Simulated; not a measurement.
An input:

```yaml
crystal:
  lattice:
    - [-1.4916324196, 1.4916324196, 1.4916324196]
    - [1.4916324196, -1.4916324196, 1.4916324196]
    - [1.4916324196, 1.4916324196, -1.4916324196]
  atoms:
    - { symbol: Zn, position: [0.0, 0.0, 0.0] }
hamiltonian:
  xc: r2scan
  pseudopotentials:
    kind: paw
    paw:
      Zn: "pseudopotentials/Zn.paw"
basis:
  ecutwfc: 500
  fft_grid_basis: typed
kpoints:
  mp_grid: { grid: [16, 16, 16], shift: [0, 0, 0] }
magnetization:
  spin_polarized: false
scf:
  occupations: { method: fermi_dirac, width: 0.1 }
  lower_state_search: "off"
output:
  stress: true
```

Terminal output

```
Engine: dft, x86_64-unknown-linux-gnu
Pseudopotentials: kind: paw
Pseudopotential: Zn, paw, valence charge 12, recommended cutoff 500 eV (meta_gga) 
Functional definition: r2SCAN
  parameter k0 = 0.174
  parameter k1 = 0.065
  parameter a1 = 4.9479
  exchange = r2scan_x(k0 = k0, k1 = k1, a1 = a1)
  correlation = r2scan_c
Crystal: 1 atoms, lattice volume = 13.275 Å³
Basis set: ecut = 500 eV, 321 PW (Γ), exchange–correlation on 80×80×80 points (64 copies of the dense FFT grid, shifted against one another)
Bands: 10, of which v1, the nominal top of the filled ones, is band 6 counted from 1 (5 counted from 0)
Symmetry: 48 space group operations
Space group: Im-3m (ITA 229), of the structure as read, at distance tolerance 2.4e-5 Å
k-points: 145 of 4096
Non-local potential: Zn, projectors of the file, l = 0: 2, l = 1: 2, l = 2: 3, l = 3: 1
PAW form: soft (Blöchl's): semilocal exchange-correlation on the pseudo side does not see the compensation charge
PAW frozen core: Zn, regenerated for the run's functional (the file was generated under x = pbe(κ = 0.804, μ = 0.2195149727645171), c = pbe(β = 0.06672455060314922))
PAW one-centre angular grid: Zn, 590 points (default); XC on 261 of its mesh's 2673 points in the sphere
Initial density: superposition of atomic densities (neutral atoms: chi_scale 0, normalization atom), corrected by the library's trained network
Initial wavefunctions: pseudopotential atomic-orbital guess
Functional: x = r2scan, c = r2scan; τ floored in thin density (d = 2e-4 eV/Å³)
SCF iter   1: F=-3325.513169 eV  HF=-3325.554913 eV  |F-HF|=4.17e-2  |Δ(HF+E_count)|=         —  Δρ=2.53e-2  dr2=4.14e-2  dr2_τ=1.47e-3  ethr=1.77e-3  ⟨swp⟩=4.8  Hψ=9713  notcnv=0
SCF iter   2: F=-3325.534764 eV  HF=-3325.550144 eV  |F-HF|=1.54e-2  |Δ(HF+E_count)|=   4.77e-3  Δρ=8.08e-3  dr2=5.54e-3  dr2_τ=2.14e-4  ethr=3.45e-4  ⟨swp⟩=2.3  Hψ=4121  notcnv=0  defer=2
SCF iter   3: F=-3325.545606 eV  HF=-3325.545508 eV  |F-HF|=9.84e-5  |Δ(HF+E_count)|=   4.64e-3  Δρ=3.17e-3  dr2=5.01e-4  dr2_τ=2.51e-6  ethr=4.62e-5  ⟨swp⟩=2.0  Hψ=2878  notcnv=0  defer=2
SCF iter   4: F=-3325.545660 eV  HF=-3325.545658 eV  |F-HF|=1.98e-6  |Δ(HF+E_count)|=   1.50e-4  Δρ=1.71e-4  dr2=1.54e-6  dr2_τ=6.94e-8  ethr=4.17e-6  ⟨swp⟩=1.6  Hψ=2235  notcnv=0  defer=2
iter 5 did not close the SCF: its close was put off for the readings that it lacked (scf_convergence_deferred on its scf_iter line)
SCF iter   5: F=-3325.545660 eV  HF=-3325.545660 eV  |F-HF|=7.54e-8  |Δ(HF+E_count)|=   2.07e-6  Δρ=3.75e-5  dr2=7.19e-8  dr2_τ=6.17e-10  ethr=1.29e-8  ⟨swp⟩=2.5  Hψ=2335  notcnv=0  defer=2
SCF iter   6: F=-3325.545660 eV  HF=-3325.545660 eV  |F-HF|=2.52e-10  |Δ(HF+E_count)|=   8.96e-8  Δρ=2.11e-6  dr2=2.35e-10  dr2_τ=3.76e-12  ethr=5.99e-10  ⟨swp⟩=2.9  Hψ=5735  notcnv=0
SCF 1 converged in 6 iterations: F = -3325.545660 eV  dr2 = 2.35e-10
SCF converged after 6 iterations
Free energy (F): -3325.545660 eV
Harris-Foulkes:  -3325.545660 eV  (|F-HF|=2.52e-10)
Internal energy: -3325.535845 eV  (E = F + TS)
E sigma→0 (E₀):  -3325.540753 eV
Entropy (-TS):   -0.009815 eV (-9.815 meV/atom)
Fermi energy:    13.442953 eV
--- Per-component energies (eV) ---
  E_band       = 65.719447
  E_kinetic    = 131.671799
  E_local      = -1445.553052  (includes V_loc(G=0)·N_el)
  E_nonlocal   = 613.421844
  E_hartree    = 610.800449
  E_xc         = -125.399097
  E_vxc        = -55.979994  (∫ρ·V_xc dr)
  E_paw        = -1845.551794  (= ΣΔE_a)
  E_vpaw       = -402.720304  (= ΣTr[D̂ρ^β])
  E_aug_tail   = -0.000033  (compensation charges beyond the density's cutoff)
  E_vtau       = 3.278899  (kinetic-family band-sum trace: ∫τ·v_τ [+ j·A + Jᵃ·Aᵃ] dr)
  E_ewald      = -1264.743343
  E_core_change = -0.182619  (= ΣΔE_core)
  E_smearing   = -0.009815  (= −TS)
  E_closure    = -0.000000  (closes the sum)
  Σ components = -3325.545660   (vs F -3325.545660, Δ=0.00e0)
--- Stress (GPa, compression-positive) ---
        8.836239      -0.000000      -0.000000
        0.000000       8.836239      -0.000000
        0.000000      -0.000000       8.836239
  P = ⅓ Tr σ = 8.8362 GPa (88.362 kbar)
```

Launched by

```sh
dft run input.yaml --threads 1 --pin off --max-ram 3584MiB --backend cpu --events-out ev --progress --plain --runs-dir out
```

On 1 thread of Intel(R) Xeon(R) Platinum 8259CL CPU @ 2.50GHz (Skylake/Cascade Lake) (shared host) this took about 3.6 s of wall time and 3.5 s of CPU time.
